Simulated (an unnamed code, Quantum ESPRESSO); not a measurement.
# Nb: work function by face, part 2 of 7

Aim: the work function of the low-index faces of Nb, their order, and how far the functional matters.

Quantum ESPRESSO 7.5; plane-wave DFT, PBE, GBRV ultrasoft pseudopotentials; geometry and cross-check by the unnamed code with PAW datasets.

So far. Step 2 (Geometry from the unnamed code of (110)): The relaxation lowers the energy by 4 meV an atom. Held were the atoms numbered 3, 4 and 5; the forces quoted are those on the free ones.

## (3) Self-consistent run of (110), PBE

Both faces of the slab are alike, so a plain periodic cell serves and symmetry is kept.

Level of this step: plane-wave DFT, PBE, GBRV ultrasoft pseudopotentials (Quantum ESPRESSO 7.5).

The input, 110.pbe.in:

```
&control
  prefix = '110.pbe'
  outdir = './out'
  pseudo_dir = './pseudo'
  calculation = 'scf'
  tprnfor = .true.
/
&system
  ibrav = 0
  nat = 7
  ntyp = 1
  ecutwfc = 40
  ecutrho = 200
  occupations = 'smearing'
  smearing = 'mv'
  degauss = 0.02
/
&electrons
  conv_thr = 1e-07
  mixing_beta = 0.4
  electron_maxstep = 120
  mixing_mode = 'local-TF'
/
ATOMIC_SPECIES
  Nb  92.9064  nb_pbe_v1.uspp.F.UPF
CELL_PARAMETERS angstrom
  2.33345237790000 -1.65000000000000 0.00000000000000
  2.33345237790000 1.65000000000000 0.00000000000000
  0.00000000000000 0.00000000000000 30.00071426750000
ATOMIC_POSITIONS crystal
  Nb  -0.000000000000 -0.000000000000 0.268364038336
  Nb  0.500000000000 0.500000000000 0.343439201886
  Nb  0.000000000000 0.000000000000 0.422220105900
  Nb  0.500000000000 0.500000000000 0.500000000000
  Nb  0.000000000000 0.000000000000 0.577779894100
  Nb  0.500000000000 0.500000000000 0.656560797645
  Nb  0.000000000000 0.000000000000 0.731635960188
K_POINTS automatic
  12 12 1 0 0 0
```

Launch:

```console
> OMP_NUM_THREADS=1 mpirun -n 4 pw.x -nk 4 -in 110.pbe.in > 110.pbe.out
```

What it wrote:

```text
Program PWSCF v.7.5 starts
[citation notice left out]

     Parallel version (MPI & OpenMP), running on       4 processor cores
     Number of MPI processes:                 4
     Threads/MPI process:                     1

     MPI processes distributed on     1 nodes
[...]
Current dimensions of program PWSCF are:
     Max number of different atomic species (ntypx) = 10
     Max number of k-points (npk) =  40000
     Max angular momentum in pseudopotentials (lmaxx) =  4
     Message from routine setup:
     using ibrav=0 with symmetry is DISCOURAGED, use correct ibrav instead

     K-points division:     npool     =       4
     Subspace diagonalization in iterative solution of the eigenvalue problem:
     a serial algorithm will be used

     G-vector sticks info
     --------------------
     sticks:   dense  smooth     PW     G-vecs:    dense   smooth      PW
     Sum         437     345    117                74367    53325   10047

     Using Slab Decomposition

     bravais-lattice index     =            0
     lattice parameter (alat)  =       5.4006  a.u.
     unit-cell volume          =    1558.9819 (a.u.)^3
     number of atoms/cell      =            7
     number of atomic types    =            1
     number of electrons       =        91.00
     number of Kohn-Sham states=           55
     kinetic-energy cutoff     =      40.0000  Ry
     charge density cutoff     =     200.0000  Ry
     scf convergence threshold =      1.0E-07
     mixing beta               =       0.4000
     number of iterations used =            8  local-TF  mixing
     Exchange-correlation= SLA  PW   PBE  PBE
                           (   1   4   3   4   0   0   0)

     celldm(1)=   5.400618  celldm(2)=   0.000000  celldm(3)=   0.000000
     celldm(4)=   0.000000  celldm(5)=   0.000000  celldm(6)=   0.000000

     crystal axes: (cart. coord. in units of alat)
               a(1) = (   0.816497  -0.577350   0.000000 )
               a(2) = (   0.816497   0.577350   0.000000 )
               a(3) = (   0.000000   0.000000  10.497528 )

     reciprocal axes: (cart. coord. in units 2 pi/alat)
               b(1) = (  0.612372 -0.866025  0.000000 )
               b(2) = (  0.612372  0.866025 -0.000000 )
               b(3) = ( -0.000000  0.000000  0.095261 )

     PseudoPot. # 1 for Nb read from file:
     ./pseudo/nb_pbe_v1.uspp.F.UPF
     Pseudo is Ultrasoft + core correction, Zval = 13.0
     Generated by new atomic code, or converted to UPF format
     Using radial grid of  887 points,  6 beta functions with:
                l(1) =   0
                l(2) =   0
                l(3) =   1
                l(4) =   1
                l(5) =   2
                l(6) =   2
     Q(r) pseudized with  6 coefficients,  rinner =    1.000   1.000   1.000
                                                       1.000   1.000

     atomic species   valence    mass     pseudopotential
     Nb               13.00    92.90640     Nb( 1.00)

      8 Sym. Ops., with inversion, found

   Cartesian axes

     site n.     atom                  positions (alat units)
         1        Nb     tau(   1) = (   0.0000000   0.0000000   2.8171589  )
         2        Nb     tau(   2) = (   0.8164966   0.0000000   3.6052625  )
         3        Nb     tau(   3) = (   0.0000000   0.0000000   4.4322672  )
         4        Nb     tau(   4) = (   0.8164966   0.0000000   5.2487638  )
         5        Nb     tau(   5) = (   0.0000000   0.0000000   6.0652604  )
         6        Nb     tau(   6) = (   0.8164966   0.0000000   6.8922651  )
         7        Nb     tau(   7) = (   0.0000000   0.0000000   7.6803686  )

     number of k points=    43  Marzari-Vanderbilt smearing, width (Ry)=  0.0200
                       cart. coord. in units 2pi/alat
        k(    1) = (   0.0000000   0.0000000   0.0000000), wk =   0.0138889
        k(    2) = (   0.0510310   0.0721688   0.0000000), wk =   0.0555556
        k(    3) = (   0.1020621   0.1443376   0.0000000), wk =   0.0555556
        k(    4) = (   0.1530931   0.2165064   0.0000000), wk =   0.0555556
        k(    5) = (   0.2041241   0.2886751   0.0000000), wk =   0.0555556
        k(    6) = (   0.2551552   0.3608439   0.0000000), wk =   0.0555556
        k(    7) = (  -0.3061862  -0.4330127   0.0000000), wk =   0.0277778
        k(    8) = (   0.1020621  -0.0000000   0.0000000), wk =   0.0277778
        k(    9) = (   0.1530931   0.0721688   0.0000000), wk =   0.0555556
        k(   10) = (   0.2041241   0.1443376   0.0000000), wk =   0.0555556
[...]
k(   43) = (  -0.6123724   0.0000000   0.0000000), wk =   0.0138889

     Dense  grid:    74367 G-vectors     FFT dimensions: (  25,  25, 256)

     Smooth grid:    53325 G-vectors     FFT dimensions: (  24,  24, 240)

     Check: negative core charge=   -0.000001

     Initial potential from superposition of free atoms

     starting charge      90.9809, renormalised to      91.0000

     negative rho (up, down):  3.319E-03 0.000E+00
     Starting wfcs are   91 randomized atomic wfcs

     Self-consistent Calculation

     iteration #  1     ecut=    40.00 Ry     beta= 0.40
     Davidson diagonalization with overlap
     ethr =  1.00E-02,  avg # of iterations =  2.0

     negative rho (up, down):  1.113E-03 0.000E+00

     total energy              =    -825.44916350 Ry
     estimated scf accuracy    <       9.82778666 Ry

     iteration #  2     ecut=    40.00 Ry     beta= 0.40
[...]
negative rho (up, down):  3.591E-04 0.000E+00

[...]
total energy              =    -825.37522302 Ry
     estimated scf accuracy    <       1.54524859 Ry

     iteration #  3     ecut=    40.00 Ry     beta= 0.40
[...]
negative rho (up, down):  1.001E-04 0.000E+00

[...]
total energy              =    -825.36479774 Ry
     estimated scf accuracy    <       0.17867669 Ry

     iteration #  4     ecut=    40.00 Ry     beta= 0.40
[...]
negative rho (up, down):  3.947E-05 0.000E+00

[...]
total energy              =    -825.37600013 Ry
     estimated scf accuracy    <       0.21667701 Ry

     iteration #  5     ecut=    40.00 Ry     beta= 0.40
[...]
estimated scf accuracy    <       0.12390682 Ry

     iteration #  8     ecut=    40.00 Ry     beta= 0.40
[...]
negative rho (up, down):  1.249E-04 0.000E+00

[...]
total energy              =    -825.38108377 Ry
     estimated scf accuracy    <       0.04934466 Ry

     iteration #  9     ecut=    40.00 Ry     beta= 0.40
[...]
negative rho (up, down):  4.669E-03 0.000E+00

[...]
total energy              =    -825.38113270 Ry
     estimated scf accuracy    <       0.00211823 Ry

     iteration # 10     ecut=    40.00 Ry     beta= 0.40
[...]
c_bands:  2 eigenvalues not converged
     c_bands:  3 eigenvalues not converged
     c_bands:  1 eigenvalues not converged
     c_bands:  1 eigenvalues not converged
[...]
negative rho (up, down):  4.439E-03 0.000E+00

[...]
total energy              =    -825.38152646 Ry
     estimated scf accuracy    <       0.00497799 Ry

     iteration # 11     ecut=    40.00 Ry     beta= 0.40
[...]
negative rho (up, down):  3.807E-03 0.000E+00

[...]
total energy              =    -825.38152396 Ry
     estimated scf accuracy    <       0.00091455 Ry

     iteration # 12     ecut=    40.00 Ry     beta= 0.40
[...]
negative rho (up, down):  3.302E-03 0.000E+00

[...]
total energy              =    -825.38164171 Ry
     estimated scf accuracy    <       0.00020293 Ry

     iteration # 13     ecut=    40.00 Ry     beta= 0.40
[...]
negative rho (up, down):  3.508E-03 0.000E+00

[...]
total energy              =    -825.38165853 Ry
     estimated scf accuracy    <       0.00001171 Ry

     iteration # 14     ecut=    40.00 Ry     beta= 0.40
[...]
negative rho (up, down):  3.443E-03 0.000E+00

[...]
total energy              =    -825.38166094 Ry
     estimated scf accuracy    <       0.00000437 Ry

     iteration # 15     ecut=    40.00 Ry     beta= 0.40
[...]
negative rho (up, down):  3.408E-03 0.000E+00

[...]
total energy              =    -825.38166174 Ry
     estimated scf accuracy    <       0.00000180 Ry

     iteration # 16     ecut=    40.00 Ry     beta= 0.40
[...]
negative rho (up, down):  3.401E-03 0.000E+00

[...]
total energy              =    -825.38166190 Ry
     estimated scf accuracy    <       0.00000016 Ry

     iteration # 17     ecut=    40.00 Ry     beta= 0.40
[...]
negative rho (up, down):  3.398E-03 0.000E+00

[...]
End of self-consistent calculation

          k = 0.0000 0.0000 0.0000 (  6733 PWs)   bands (ev):

   -46.7283 -46.7282 -46.4671 -46.4387 -46.3740 -46.3276 -46.2494 -23.2146
   -23.1792 -22.9324 -22.6412 -22.3818 -22.3812 -22.3265 -22.1660 -22.1114
   -22.1113 -22.0912 -22.0872 -21.9786 -21.9047 -21.8758 -21.8545 -21.8545
   -21.8111 -21.8012 -21.8005 -21.7654   2.1200   2.5450   3.1834   3.8275
     4.1204   4.2225   4.2458   6.2248   6.3124   6.5947   7.0271   7.4356
     7.4823   7.4831   7.8432   7.9611   7.9971   8.1313   8.1787   8.3655
     8.5159   8.7148   9.2527   9.4254   9.8524  10.4545  10.5203

          k = 0.0510 0.0722 0.0000 (  6729 PWs)   bands (ev):

   -46.7188 -46.7188 -46.4562 -46.4295 -46.3664 -46.3216 -46.2445 -23.1916
   -23.1620 -22.9249 -22.6607 -22.4496 -22.4128 -22.3215 -22.1984 -22.1486
   -22.1479 -22.1136 -22.0989 -21.9891 -21.9624 -21.8889 -21.8856 -21.8591
   -21.8581 -21.8323 -21.8262 -21.7906   2.3303   2.7463   3.3776   4.0257
     4.3259   4.4282   4.4505   6.2771   6.3565   6.6245   7.0427   7.3268
     7.3664   7.5011   7.7567   7.7933   7.9451   8.0354   8.2150   8.2959
     8.4290   8.8749   8.9118   9.3572   9.6339  10.2980  10.3920

          k = 0.1021 0.1443 0.0000 (  6688 PWs)   bands (ev):

   -46.6928 -46.6928 -46.4255 -46.4040 -46.3458 -46.3053 -46.2315 -23.1304
   -23.1170 -22.9092 -22.7321 -22.6037 -22.5281 -22.3939 -22.3105 -22.2367
   -22.2155 -22.1829 -22.1584 -22.1009 -22.0572 -21.9669 -21.9384 -21.9224
   -21.9016 -21.8823 -21.8419 -21.8043   2.9101   3.2826   3.8648   4.4922
     4.8426   4.9496   4.9620   6.3877   6.4276   6.6288   7.0222   7.1094
     7.1163   7.3493   7.5123   7.5342   7.6734   7.7640   7.8849   8.1698
     8.4674   8.7742   8.7783   9.4108  10.0249  10.2453  10.3514

          k = 0.1531 0.2165 0.0000 (  6671 PWs)   bands (ev):

   -46.6570 -46.6570 -46.3820 -46.3681 -46.3170 -46.2841 -46.2156 -23.0727
   -23.0693 -22.9150 -22.8771 -22.7914 -22.7079 -22.5781 -22.4859 -22.4070
   -22.3601 -22.2439 -22.2337 -22.2138 -22.1138 -22.0465 -21.9928 -21.9466
   -21.9358 -21.8982 -21.8386 -21.8112   3.7046   3.9365   4.3370   4.7982
     5.1749   5.3938   5.4808   6.4533   6.5135   6.5456   6.7709   6.9905
     7.1721   7.2870   7.3324   7.3949   7.5301   7.5877   7.6537   7.6677
     7.6896   9.4951   9.5096  10.2352  10.2897  10.4774  10.4810

          k = 0.2041 0.2887 0.0000 (  6663 PWs)   bands (ev):

   -46.6207 -46.6207 -46.3360 -46.3301 -46.2869 -46.2645 -46.2032 -23.1177
   -23.1175 -23.0390 -23.0368 -22.8708 -22.8656 -22.7256 -22.6924 -22.5806
   -22.4344 -22.3266 -22.2915 -22.2299 -22.1424 -22.1027 -22.0731 -21.9531
   -21.9358 -21.8997 -21.8378 -21.8175   4.3498   4.4081   4.4839   4.7178
     5.0121   5.3187   5.5970   6.4219   6.4576   6.5194   6.6627   6.6803
     6.8317   7.0059   7.2171   7.4596   7.6394   7.8694   8.1748   8.2334
     8.4179  10.3112  10.3228  10.3363  10.5264  10.8168  10.9448

          k = 0.2552 0.3608 0.0000 (  6657 PWs)   bands (ev):

   -46.5939 -46.5939 -46.3006 -46.2999 -46.2614 -46.2525 -46.1989 -23.2521
   -23.2495 -23.1453 -23.1346 -23.0133 -22.9692 -22.8811 -22.6572 -22.6051
   -22.4317 -22.3750 -22.3309 -22.2443 -22.1863 -22.1405 -22.1385 -21.9462
   -21.9272 -21.9053 -21.8393 -21.8215   4.3293   4.3437   4.6051   4.6530
     5.0011   5.1302   5.4675   6.2876   6.3176   6.3628   6.4263   6.5416
     6.5573   6.6085   7.4418   7.8094   8.0521   8.5009   8.9733   9.1593
     9.5310  10.4985  10.6480  10.8526  10.9183  10.9500  11.0885

[...]
the Fermi energy is     7.8781 ev

!    total energy              =    -825.38166195 Ry
     estimated scf accuracy    <       0.00000002 Ry
     smearing contrib. (-TS)   =       0.00375248 Ry
     internal energy E=F+TS    =    -825.38541443 Ry

     The total energy is F=E-TS. E is the sum of the following terms:
     one-electron contribution =   -7694.48978841 Ry
     hartree contribution      =    3862.12005991 Ry
     xc contribution           =    -128.91732618 Ry
     ewald contribution        =    3135.90164025 Ry

     convergence has been achieved in  17 iterations

     negative rho (up, down):  3.398E-03 0.000E+00

     Forces acting on atoms (cartesian axes, Ry/au):

     atom    1 type  1   force =     0.00000000    0.00000000    0.00167810
     atom    2 type  1   force =     0.00000000    0.00000000   -0.00024013
     atom    3 type  1   force =     0.00000000    0.00000000   -0.00148166
     atom    4 type  1   force =     0.00000000    0.00000000    0.00000000
     atom    5 type  1   force =     0.00000000    0.00000000    0.00148166
     atom    6 type  1   force =     0.00000000    0.00000000    0.00024013
     atom    7 type  1   force =     0.00000000    0.00000000   -0.00167810

     Total force =     0.003184     Total SCF correction =     0.000274

[...]
=------------------------------------------------------------------------------=
   JOB DONE.
=------------------------------------------------------------------------------=
```

This step gave:

| Property | Result |
| --- | --- |
| free energy | -11229.8896 eV |
| Fermi energy | 7.878 eV |

## (4) Electrostatic potential of (110)

plot_num = 11 writes the bare and Hartree potential. It leaves out exchange and correlation, which fade slowly, so it flattens close to the surface.

The input, 110.pbe.pot.in:

```
&inputpp
  prefix = '110.pbe'
  outdir = './out'
  filplot = '110.pbe.pot.dat'
  plot_num = 11
/
```

Launch:

```console
> OMP_NUM_THREADS=1 mpirun -n 4 pp.x -in 110.pbe.pot.in > 110.pbe.pot.out
```

What it wrote:

```text
[banner, memory and clock lines left out]
Program POST-PROC v.7.5 starts

          URL

     ./out/110.pbe.save/

     IMPORTANT: XC functional enforced from input :
     Exchange-correlation= PBE
                           (   1   4   3   4   0   0   0)
     Any further DFT definition will be discarded
     Please, verify this is what you really want

     Check: negative core charge=   -0.000001

     negative rho (up, down):  3.398E-03 0.000E+00

     Calling punch_plot, plot_num =  11
     Writing data to file  110.pbe.pot.dat
     Message from routine chdens:
     namelist plot not found or invalid, exiting
```

Numbers from this step:

| Property | Result |
| --- | --- |
| work function of the upper face | 4.560 eV |
| slope of the potential above | 0.001446 eV/Å |
| upper vacuum line continued to the top atoms, over the Fermi level | 4.553 eV |
| work function of the lower face | 4.561 eV |
| slope of the potential below | -9.86e-4 eV/Å |
| lower vacuum line continued to the bottom atoms, over the Fermi level | 4.555 eV |

The potential energy, planar mean oscillates, so the rows of the table below give means over windows of 2.34 Å about each position, cut where the curve ends. Its maxima inside the range that stand out by 2 % of the span (Å: eV): 9.1: -1.80, 11.5: -0.921, 13.8: -1.15, 16.2: -1.15, 18.5: -0.921, 20.9: -1.80. Its minima: 8.1: -31.2, 10.3: -31.1, 12.7: -31.0, 15.0: -31.0, 17.3: -31.0, 19.7: -31.1, 21.9: -31.2.

Electrostatic potential energy of an electron; zero at the Fermi level. Table of potential energy, planar mean by z; means over each step:

```tsv
z (Å)	potential energy, planar mean (eV)
1.17	4.56
3.51	4.55
5.85	3.42
8.19	-14.1
10.53	-13.8
12.87	-13.8
15.21	-13.8
17.55	-13.7
19.89	-13.9
22.23	-13.6
24.57	4.09
26.91	4.56
29.25	4.56
```

## (5) Ground state of (110), PBEsol

The same atoms under a second functional.

Level of this step: plane-wave DFT, PBEsol, GBRV ultrasoft pseudopotentials (Quantum ESPRESSO 7.5).

110.pbesol.in is the input of step 3 with these lines changed:

```diff
@@ -1,3 +1,3 @@
 &control
-  prefix = '110.pbe'
+  prefix = '110.pbesol'
   outdir = './out'
@@ -24,3 +24,3 @@
 ATOMIC_SPECIES
-  Nb  92.9064  nb_pbe_v1.uspp.F.UPF
+  Nb  92.9064  nb_pbesol_v1.uspp.F.UPF
 CELL_PARAMETERS angstrom
```

Launch:

```console
> OMP_NUM_THREADS=1 mpirun -n 4 pw.x -nk 4 -in 110.pbesol.in > 110.pbesol.out
```

What it wrote:

```text
[banner, memory and clock lines left out]
Program PWSCF v.7.5 starts
[...]
Message from routine setup:
[...]
number of electrons       =        91.00
     number of Kohn-Sham states=           55
     kinetic-energy cutoff     =      40.0000  Ry
     charge density cutoff     =     200.0000  Ry
[...]
number of k points=    43  Marzari-Vanderbilt smearing, width (Ry)=  0.0200
[...]
Dense  grid:    74367 G-vectors     FFT dimensions: (  25,  25, 256)
[...]
negative rho (up, down):  3.385E-03 0.000E+00
     Starting wfcs are   91 randomized atomic wfcs
[...]
negative rho (up, down):  1.149E-03 0.000E+00
[...]
estimated scf accuracy    <       9.72828787 Ry
[...]
negative rho (up, down):  3.854E-04 0.000E+00
[...]
estimated scf accuracy    <       1.47884677 Ry
[...]
negative rho (up, down):  1.106E-04 0.000E+00
[...]
estimated scf accuracy    <       0.17267192 Ry
[...]
negative rho (up, down):  4.867E-05 0.000E+00
[...]
estimated scf accuracy    <       0.19407455 Ry
[...]
negative rho (up, down):  3.606E-05 0.000E+00
[...]
estimated scf accuracy    <       0.05449740 Ry
[...]
negative rho (up, down):  3.447E-05 0.000E+00
[...]
estimated scf accuracy    <       0.04017002 Ry
[...]
negative rho (up, down):  4.393E-05 0.000E+00
[...]
estimated scf accuracy    <       0.12621451 Ry
[...]
negative rho (up, down):  1.510E-04 0.000E+00
[...]
estimated scf accuracy    <       0.03949580 Ry
[...]
negative rho (up, down):  4.434E-03 0.000E+00
[...]
estimated scf accuracy    <       0.00187003 Ry
[...]
negative rho (up, down):  4.159E-03 0.000E+00
[...]
estimated scf accuracy    <       0.00504363 Ry
[...]
negative rho (up, down):  3.914E-03 0.000E+00
[...]
estimated scf accuracy    <       0.00065972 Ry
[...]
negative rho (up, down):  3.419E-03 0.000E+00
[...]
estimated scf accuracy    <       0.00010514 Ry
[...]
negative rho (up, down):  3.597E-03 0.000E+00
[...]
estimated scf accuracy    <       0.00002461 Ry
[...]
negative rho (up, down):  3.510E-03 0.000E+00
[...]
estimated scf accuracy    <       0.00000433 Ry
[...]
negative rho (up, down):  3.484E-03 0.000E+00
[...]
estimated scf accuracy    <       0.00000430 Ry
[...]
negative rho (up, down):  3.480E-03 0.000E+00
[...]
estimated scf accuracy    <       0.00000012 Ry
[...]
negative rho (up, down):  3.477E-03 0.000E+00
[...]
the Fermi energy is     7.7603 ev
!    total energy              =    -825.31852396 Ry
     estimated scf accuracy    <       0.00000008 Ry
     smearing contrib. (-TS)   =       0.00373241 Ry
     internal energy E=F+TS    =    -825.32225637 Ry
[...]
one-electron contribution =   -7695.24767299 Ry
     hartree contribution      =    3861.98640192 Ry
     xc contribution           =    -127.96262554 Ry
     ewald contribution        =    3135.90164025 Ry
     convergence has been achieved in  17 iterations
     negative rho (up, down):  3.477E-03 0.000E+00
[...]
Total force =     0.019836     Total SCF correction =     0.001172
[...]
```

Numbers from this step:

| Item | Value |
| --- | --- |
| free energy | -11229.0306 eV |
| Fermi energy | 7.760 eV |

## (6) Electrostatic potential of (110)

The input, 110.pbesol.pot.in:

```
&inputpp
  prefix = '110.pbesol'
  outdir = './out'
  filplot = '110.pbesol.pot.dat'
  plot_num = 11
/
```

Launch:

```console
> OMP_NUM_THREADS=1 mpirun -n 4 pp.x -in 110.pbesol.pot.in > 110.pbesol.pot.out
```

Read from the output:

| Item | Value |
| --- | --- |
| work function of the upper face | 4.652 eV |
| slope of the potential above | 0.001289 eV/Å |
| upper vacuum line continued to the top atoms, over the Fermi level | 4.645 eV |
| work function of the lower face | 4.652 eV |
| slope of the potential below | -8.83e-4 eV/Å |
| lower vacuum line continued to the bottom atoms, over the Fermi level | 4.647 eV |

On (110) the work function under PBEsol lies +0.09 eV from PBE's.

[end of part 2 of 7]

[Logs are printed without paths, hosts, clocks, repeated set-up lines and the standing remarks that a program may print on its own settings, such as how far it seeks lower states.]

[Hosts, paths, dates, database ids (printed as entryN), source tags and the programs' standing remarks are cut or masked in the printed files.]

[Maps of the electrostatic potential energy from the unnamed code leave out the sawtooth potential of an applied field or a dipole correction, so their vacuum need not be flat; planar profiles and work functions include it.]
